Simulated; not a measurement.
# LaCoO3: the cost of one run

Program: an electronic-structure code. Level of theory: DFT PBE, scalar-relativistic, plane waves, PAW. These are calculated values, not measurements.

Spin polarisation is switched off on purpose; where the compound carries moments, volume, stiffness and gap are then not the real material's.

### 1 The starting structure

The structure is trigonal, space group R-3c (No. 167). Conventional cell: a = 5.421 Å, b = 5.421 Å, c = 12.985 Å, α = 90.00°, β = 90.00°, γ = 120.00°. La (site symmetry 32) has 9 O at 2.43 to 2.69 Å as nearest neighbours. Around Co (site symmetry -3) lie 6 O at 1.92 Å. O (site symmetry 2) is surrounded by 2 Co at 1.92 Å and 3 La at 2.43 to 2.69 Å.

Structure file:

```
CELL_PARAMETERS angstrom
2.71067 1.56500 4.32848
-2.71067 1.56500 4.32848
0.00000 -3.13001 4.32848
ATOMIC_POSITIONS crystal
La 0.25000 0.25000 0.25000
La 0.75000 0.75000 0.75000
Co 0.00000 0.00000 0.00000
Co 0.50000 0.50000 0.50000
O 0.19785 0.30215 0.75000
O 0.75000 0.19785 0.30215
O 0.30215 0.75000 0.19785
O 0.80215 0.69785 0.25000
O 0.25000 0.80215 0.69785
O 0.69785 0.25000 0.80215
```

### 2 Full relaxation

input.yaml reads:

```yaml
crystal:
  lattice:
    - [2.7106652673, 1.5650033217, 4.3284811391]
    - [-2.7106652673, 1.5650033217, 4.3284811391]
    - [0.0, -3.1300066435, 4.3284811391]
  atoms:
    - { symbol: La, position: [0.25, 0.25, 0.25] }
    - { symbol: La, position: [0.75, 0.75, 0.75] }
    - { symbol: Co, position: [0.0, 0.0, 0.0] }
    - { symbol: Co, position: [0.5, 0.5, 0.5] }
    - { symbol: O, position: [0.19785, 0.30215, 0.75] }
    - { symbol: O, position: [0.75, 0.19785, 0.30215] }
    - { symbol: O, position: [0.30215, 0.75, 0.19785] }
    - { symbol: O, position: [0.80215, 0.69785, 0.25] }
    - { symbol: O, position: [0.25, 0.80215, 0.69785] }
    - { symbol: O, position: [0.69785, 0.25, 0.80215] }
basis:
  ecutwfc: 420
  ecutrho_ratio: 4
kpoints:
  mp_grid: { grid: [6, 6, 6] }
hamiltonian:
  xc: pbe
scf:
  occupations: { method: gaussian, width: 0.05 }
output:
  forces: true
  stress: true
  eigenvalues: true
relax:
  f_tol: 0.01
  max_steps: 60
  cell: { stress_tol: 0.04 }
```

On the command line:

```
$ dft run input.yaml --threads 1 --pin off --max-ram 2560MiB --backend cpu --events-out ev --progress --plain --runs-dir out
```

Q: Estimate wall time and peak memory on 1 thread of AMD EPYC (Zen 3), shared host.

About 4.5 min, with a peak of 0.53 GiB.
